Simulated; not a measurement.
Computed with DFT PBE, scalar-relativistic, plane waves, PAW. Settings: cutoff 420 eV, Γ-centred meshes spaced at most about 0.3 Å⁻¹, and about 0.25 Å⁻¹ or finer for metals (2π included), Gaussian smearing. Spin is collinear in cells that carry moments; the others ran without spin or lost their moments.

These are static total energies at zero pressure.

Question: Order these relaxed structures of NiGe2O3 by energy, lowest first, with the energy over the lowest of them.
A.
(parallel moments up to 0.8 μB)
```cif
data_structure
_symmetry_space_group_name_H-M 'Immm'
_symmetry_Int_Tables_number 71
_cell_length_a 2.9557
_cell_length_b 4.0513
_cell_length_c 13.2939
_cell_angle_alpha 90.000
_cell_angle_beta 90.000
_cell_angle_gamma 90.000
_cell_volume 159.18
loop_
_atom_site_label
_atom_site_type_symbol
_atom_site_symmetry_multiplicity
_atom_site_Wyckoff_symbol
_atom_site_fract_x
_atom_site_fract_y
_atom_site_fract_z
_atom_site_occupancy
Ge1 Ge 4 i 0.00000 0.00000 0.63779 1
Ni1 Ni 2 a 0.00000 0.00000 0.00000 1
O1 O 2 d 0.00000 0.50000 0.00000 1
O2 O 4 j 0.00000 0.50000 0.59764 1
```

B.
(no moments)
```cif
data_structure
_symmetry_space_group_name_H-M 'R-3m:H'
_symmetry_Int_Tables_number 166
_cell_length_a 5.5837
_cell_length_b 5.5837
_cell_length_c 8.4801
_cell_angle_alpha 90.000
_cell_angle_beta 90.000
_cell_angle_gamma 120.000
_cell_volume 228.97
loop_
_atom_site_label
_atom_site_type_symbol
_atom_site_symmetry_multiplicity
_atom_site_Wyckoff_symbol
_atom_site_fract_x
_atom_site_fract_y
_atom_site_fract_z
_atom_site_occupancy
Ni1 Ni 3 b 0.33333 0.66667 0.16667 1
Ge1 Ge 6 c 0.33333 0.66667 0.86144 1
O1 O 9 e 0.00000 0.50000 0.00000 1
```

C.
(parallel moments up to 1.4 μB)
```cif
data_structure
_symmetry_space_group_name_H-M 'P4mm'
_symmetry_Int_Tables_number 99
_cell_length_a 3.5176
_cell_length_b 3.5176
_cell_length_c 6.5157
_cell_angle_alpha 90.000
_cell_angle_beta 90.000
_cell_angle_gamma 90.000
_cell_volume 80.62
loop_
_atom_site_label
_atom_site_type_symbol
_atom_site_symmetry_multiplicity
_atom_site_Wyckoff_symbol
_atom_site_fract_x
_atom_site_fract_y
_atom_site_fract_z
_atom_site_occupancy
Ge1 Ge 1 a 0.00000 0.00000 0.03861 1
Ge2 Ge 1 a 0.00000 0.00000 0.44558 1
Ni1 Ni 1 b 0.50000 0.50000 0.73162 1
O1 O 1 b 0.50000 0.50000 0.03455 1
O2 O 2 c 0.50000 0.00000 0.58107 1
```

D.
(no moments)
```cif
data_structure
_symmetry_space_group_name_H-M 'P3m1'
_symmetry_Int_Tables_number 156
_cell_length_a 2.8728
_cell_length_b 2.8728
_cell_length_c 10.7852
_cell_angle_alpha 90.000
_cell_angle_beta 90.000
_cell_angle_gamma 120.000
_cell_volume 77.08
loop_
_atom_site_label
_atom_site_type_symbol
_atom_site_symmetry_multiplicity
_atom_site_Wyckoff_symbol
_atom_site_fract_x
_atom_site_fract_y
_atom_site_fract_z
_atom_site_occupancy
Ni1 Ni 1 b 0.33333 0.66667 0.08055 1
Ge1 Ge 1 b 0.33333 0.66667 0.77374 1
Ge2 Ge 1 c 0.66667 0.33333 0.24223 1
O1 O 1 c 0.66667 0.33333 0.88988 1
O2 O 1 c 0.66667 0.33333 0.67199 1
O3 O 1 b 0.33333 0.66667 0.34160 1
```

Answer: B (0 meV/atom), A (20 meV/atom), C (52 meV/atom), D (63 meV/atom). Forms: B R-3m; A Immm; C P4mm; D P3m1. All come from invented guesses. The lowest form computed isn't among them: it has space group Amm2 (No. 38), 12.6 Å³/atom and lies 38 meV/atom below the best shown.

For metals, differences of a few meV/atom aren't resolved. Weakly bound directions are ill-defined at this level, which has no dispersion term (Immm, P3m1), and this can change margins and order among such cells. In such compounds of Ni a zero gap at this level may well be an artefact, since no Hubbard U is applied. A magnetic state wasn't ruled out in cells without spin, among them R-3m. The magnetic state reached may not be the lowest. Cells relaxed within their symmetry can be saddle points. Some structure types and database cells were kept out of the candidates from the start, so a known form may be missing.
